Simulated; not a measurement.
All numbers below come from DFT PBE, scalar-relativistic, plane waves, PAW. All cells share a 420 eV cutoff and Γ-centred k meshes spaced at most about 0.3 Å⁻¹ (about 0.25 or finer for metals, 2π included). No spin polarisation.

Temperature and zero-point effects are left out.

Two relaxed structures of Ge3Pt:

A.

```cif
data_structure
_symmetry_space_group_name_H-M 'Fm-3m'
_symmetry_Int_Tables_number 225
_cell_length_a 6.5673
_cell_length_b 6.5673
_cell_length_c 6.5673
_cell_angle_alpha 90.000
_cell_angle_beta 90.000
_cell_angle_gamma 90.000
_cell_volume 283.24
loop_
_atom_site_label
_atom_site_type_symbol
_atom_site_symmetry_multiplicity
_atom_site_Wyckoff_symbol
_atom_site_fract_x
_atom_site_fract_y
_atom_site_fract_z
_atom_site_occupancy
Ge1 Ge 8 c 0.25000 0.75000 0.75000 1
Ge2 Ge 4 b 0.50000 0.00000 0.00000 1
Pt1 Pt 4 a 0.00000 0.00000 0.00000 1
```

B.

```cif
data_structure
_symmetry_space_group_name_H-M 'Im-3m'
_symmetry_Int_Tables_number 229
_cell_length_a 5.2852
_cell_length_b 5.2852
_cell_length_c 5.2852
_cell_angle_alpha 90.000
_cell_angle_beta 90.000
_cell_angle_gamma 90.000
_cell_volume 147.63
loop_
_atom_site_label
_atom_site_type_symbol
_atom_site_symmetry_multiplicity
_atom_site_Wyckoff_symbol
_atom_site_fract_x
_atom_site_fract_y
_atom_site_fract_z
_atom_site_occupancy
Ge1 Ge 6 b 0.00000 0.50000 0.00000 1
Pt1 Pt 2 a 0.00000 0.00000 0.00000 1
```

Problem. Which would you expect to be lower, and how large is the difference?

Solution. B is lower, by 86 meV/atom. A has the BiF3 (D0_3) type, space group Fm-3m (No. 225), 17.7 Å³/atom and no gap on its mesh; B has space group Im-3m (No. 229), 18.5 Å³/atom and no gap. Counting Ge atoms around Pt (those within 1.25 times the shortest such distance or 1.15 times the sum of covalent radii, 1.27 where that leaves under three; a plus sign parts nearer from farther groups), A has Pt 8+6 and B has Pt 6. The lower one is the more open, so pressure narrows the difference. Both come from invented guesses. The lowest form computed isn't among them: it has space group R-3m (No. 166), 18.1 Å³/atom and lies 57 meV/atom below the best shown.

Spin–orbit coupling, which can matter for Pt, is left out. Cells relaxed within their symmetry can be saddle points. Some types were kept out of the candidates beforehand, so the set may lack a known form.
